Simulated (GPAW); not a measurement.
Crystal: HgS.

```
Hg S
1.0
     3.84237    0.00000    0.00000
    -1.92118    3.32759    0.00000
     0.00000    0.00000    3.49178
Hg S
1 1
Direct
  0.00000 0.00000 0.00000
  0.33333 0.66667 0.50000
```

The cell was built by a generator and needn't be a form met in nature.

Base run:

- Program: GPAW 26.7.0
- Functional: PBEsol
- Potentials or basis: PAW data sets generated in the run's folder for this functional
- Cutoff: 600 eV
- Basis: pw
- k mesh: 8 × 8 × 8
- Occupations: fermi-dirac, width 0.05 eV
- Spin: no spin polarisation

Its results: pressure -3.7 GPa.

Problem. The run is repeated on the same cell with these changes: functional from PBEsol to BLYP. What comes out?

Solution. Pressure 5.5 GPa.

BLYP binds less tightly than PBEsol, so the same cell stands under more pressure.

Wall time of the runs with 2 atoms in the input: BLYP band structure, 64 s; PBEsol band structure, 66 s. They ran on one thread of Arm Neoverse V1. This isn't a like-for-like benchmark. The hosts were shared with other jobs, which can slow a run.
